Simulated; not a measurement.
An input:

```yaml
crystal:
  lattice:
    - [0.0, 3.6325977135, 3.6325977135]
    - [3.6325977135, 0.0, 3.6325977135]
    - [3.6325977135, 3.6325977135, 0.0]
  atoms:
    - { symbol: Rb, position: [0.0, 0.0, 0.0] }
hamiltonian:
  xc: blyp
  pseudopotentials:
    kind: paw
    paw:
      Rb: "pseudopotentials/Rb.paw"
basis:
  ecutwfc: 420
  fft_grid_basis: typed
kpoints:
  mp_grid: { grid: [12, 12, 12], shift: [0, 0, 0] }
magnetization:
  spin_polarized: false
scf:
  occupations: { method: fermi_dirac, width: 0.1 }
```

Output

```
Engine: dft, x86_64-unknown-linux-gnu
Pseudopotentials: kind: paw
Pseudopotential: Rb, paw, valence charge 9, recommended cutoff 420 eV (normal) 
Functional definition: BLYP
  parameter beta = 0.0042
  parameter a = 0.04918
  parameter b = 0.132
  parameter c = 0.2533
  parameter d = 0.349
  exchange = b88_x(beta = beta)
  correlation = lyp_c(a = a, b = b, c = c, d = d)
Crystal: 1 atoms, lattice volume = 95.870 Å³
Basis set: ecut = 420 eV, 1893 PW (Γ), exchange–correlation on 72×72×72 points (8 copies of the dense FFT grid, shifted against one another)
Bands: 9, of which v1, the nominal top of the filled ones, is band 5 counted from 1 (4 counted from 0)
Symmetry: 48 space group operations
Space group: Fm-3m (ITA 225), of the structure as read, at distance tolerance 4.6e-5 Å
k-points: 72 of 1728
Non-local potential: Rb, projectors of the file, l = 0: 3, l = 1: 2, l = 2: 2
PAW form: soft (Blöchl's): semilocal exchange-correlation on the pseudo side does not see the compensation charge
PAW frozen core: Rb, regenerated for the run's functional, and the local potential with it (the file was generated under x = pbe(κ = 0.804, μ = 0.2195149727645171), c = pbe(β = 0.06672455060314922))
PAW one-centre angular grid: Rb, 110 points (default); XC on 64 Gauss nodes
Initial density: superposition of atomic densities (neutral atoms: chi_scale 0, normalization atom), corrected by the library's trained network
Initial wavefunctions: pseudopotential atomic-orbital guess
Functional: x = b88, c = lyp
SCF iter   1: F=—  HF=-3279.657650 eV  |F-HF|=—  |Δ(HF+E_count)|=         —  Δρ=2.02e-3  dr2=2.16e-3  ethr=1.77e-3  ⟨swp⟩=7.1  Hψ=5438  notcnv=0
SCF iter   2: F=—  HF=-3279.659511 eV  |F-HF|=—  |Δ(HF+E_count)|=   1.86e-3  Δρ=1.14e-3  dr2=1.07e-3  ethr=2.40e-5  ⟨swp⟩=2.1  Hψ=1421  notcnv=0
SCF iter   3: F=—  HF=-3279.661242 eV  |F-HF|=—  |Δ(HF+E_count)|=   1.73e-3  Δρ=2.43e-4  dr2=1.75e-4  ethr=1.19e-5  ⟨swp⟩=2.2  Hψ=774  notcnv=0
SCF iter   4: F=—  HF=-3279.661701 eV  |F-HF|=—  |Δ(HF+E_count)|=   4.58e-4  Δρ=1.07e-4  dr2=3.26e-5  ethr=1.95e-6  ⟨swp⟩=2.9  Hψ=947  notcnv=0
SCF iter   5: F=—  HF=-3279.661795 eV  |F-HF|=—  |Δ(HF+E_count)|=   9.44e-5  Δρ=3.58e-5  dr2=2.08e-6  ethr=3.63e-7  ⟨swp⟩=2.2  Hψ=943  notcnv=0
SCF iter   6: F=—  HF=-3279.661815 eV  |F-HF|=—  |Δ(HF+E_count)|=   1.95e-5  Δρ=1.65e-5  dr2=6.26e-7  ethr=2.32e-8  ⟨swp⟩=2.1  Hψ=941  notcnv=0
SCF iter   7: F=-3279.661819 eV  HF=-3279.661819 eV  |F-HF|=1.29e-7  |Δ(HF+E_count)|=   4.13e-6  Δρ=5.22e-6  dr2=2.97e-8  ethr=1.11e-9  ⟨swp⟩=1.1  Hψ=1914  notcnv=0
SCF 1 converged in 7 iterations: F = -3279.661819 eV  dr2 = 2.97e-8
SCF converged after 7 iterations
Free energy (F): -3279.661819 eV
Harris-Foulkes:  -3279.661819 eV  (|F-HF|=1.29e-7)
Internal energy: -3279.631326 eV  (E = F + TS)
E sigma→0 (E₀):  -3279.646573 eV
Entropy (-TS):   -0.030493 eV (-30.493 meV/atom)
Fermi energy:    2.140051 eV
--- Per-component energies (eV) ---
  E_band       = -118.630454
  E_kinetic    = 190.455600
  E_local      = -720.555718  (includes V_loc(G=0)·N_el)
  E_nonlocal   = 174.738814
  E_hartree    = 203.324102
  E_xc         = -127.304392
  E_vxc        = -132.453687  (∫ρ·V_xc dr)
  E_paw        = -2632.335032  (= ΣΔE_a)
  E_vpaw       = -37.464741  (= ΣTr[D̂ρ^β])
  E_aug_tail   = -0.000001  (compensation charges beyond the density's cutoff)
  E_ewald      = -368.032183
  E_core_change = 0.077485  (= ΣΔE_core)
  E_smearing   = -0.030493  (= −TS)
  E_closure    = -0.000000  (closes the sum)
  Σ components = -3279.661819   (vs F -3279.661819, Δ=0.00e0)
```

Timing: the run behind this took 0.77 s of wall time on 2 threads of Intel Xeon 6975P-C (Granite Rapids). The host was shared with other jobs. The program was a development build.
